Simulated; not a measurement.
Trial structures of InAs2: starts and ends

Theory: DFT PBE, scalar-relativistic, plane waves, PAW. Settings: cutoff 420 eV, Γ-centred meshes spaced at most about 0.3 Å⁻¹, and about 0.25 Å⁻¹ or finer for metals (2π included), Gaussian smearing. No spin polarisation in the final relaxations.

Each guess was relaxed in cell and atoms at zero pressure, within the symmetry of its start. All energies are static (0 K, no zero-point motion). Coordination counts As atoms around In (those within 1.25 times the shortest such distance or 1.15 times the sum of covalent radii; a plus sign parts nearer from farther groups; the shortest distance is added where it is long for a bond).

```tsv
guess	made from	start group	V start (Å³/atom)	end group	V end (Å³/atom)	coordination at the end	gap on mesh (eV)	E over the lowest end (meV/atom)
1	random cell	Fm-3m	28.9	Fm-3m (fluorite)	25.0	In 8	0	278
2	LiMg2 type	R32	32.6	?	?	?	?	?
3	PdPb2 type	I4/mcm	21.9	I4/mcm	22.7	In 8	0	70
4	random cell	P6/mmm	29.0	P6/mmm	22.4	In 6	0	165
5	CrTe2 type	P-3m1	24.2	P-3m1	23.6	In 6	0	2
6	MgSn2 type	P6_3/mmc	25.2	P6_3/mmc	25.7	In 6+2 from 3.4 Å	0	25
7	EuIn2 type	P6_3/mmc	25.3	P6_3/mmc	24.2	In 6 from 3.2 Å	0	0
```

Guess 2 as it starts:

```xyz
6
Lattice="3.1165 1.7993 5.8056 -3.1165 1.7993 5.8056 0.0000 -3.5986 5.8056" Properties=species:S:1:pos:R:3 pbc="T T T"
In    0.0000    0.0000   14.5215
In    0.0000    0.0000    2.8952
As    1.0297   -1.8150    5.8056
As   -2.0867    0.0158    5.8056
As    0.0000    0.0000    8.7084
As    1.0570    1.7993    5.8056
```

Question: Fill in the missing row: what does this guess relax into, and where does it rank?

Answer: It ends in space group R32 (No. 155), with a = 6.739 Å, c = 10.684 Å, 23.3 Å³/atom and no gap. It lies 96 meV/atom over the lowest end, above guess 3 and below guess 4. Counting As atoms around In, this end has In 6 and the lowest (guess 7) has In 6 from 3.2 Å. The lowest (guess 7) holds As–As nets (shortest 2.58 Å); in this end the shortest As–As distance is 2.81 Å, near bonding range too.

```
In As
1.0
     3.36969    1.94549    3.56119
    -3.36969    1.94549    3.56119
     0.00000   -3.89098    3.56119
In As
2 4
Direct
  0.84170 0.84170 0.84170
  0.15830 0.15830 0.15830
  0.35690 0.00000 0.64310
  0.00000 0.64310 0.35690
  0.50000 0.50000 0.50000
  0.64310 0.35690 0.00000
```

Energies over the elements count from the elements' standard structures at the same level, with no fitted energy shifts.

Question: Is the lowest end bound against the elements?

Answer: No: its formation energy is +0.06 eV/atom. The separate elements lie lower, so it is unstable against them.

The k mesh leaves some 4 meV/atom of noise in the energy of each metallic cell. In P-3m1, P6/mmm, Fm-3m an odd number of electrons in the primitive cell allows no gap without spin; a larger cell or a magnetic state could open one. A magnetic state wasn't ruled out in cells without spin, among them P-3m1, P6/mmm, Fm-3m. The reference form of As is held partly by dispersion forces, which this level lacks. Cells relaxed within their symmetry can be saddle points. A lower structure may well exist outside this small set. Some types were kept out of the candidates beforehand, so the set may lack a known form.

Cost: 7 of the runs behind this (PBE cell relaxation; inputs of 3 to 6 atoms) took 56 s to 60 min of wall time each (median 5.4 min), on one thread of AMD EPYC (Zen 3). Launch command: `dft run input.yaml --threads 1 --pin off --max-ram 2560MiB --backend cpu --events-out ev --progress --plain --runs-dir out`. The hosts were shared, and the program was a development build.
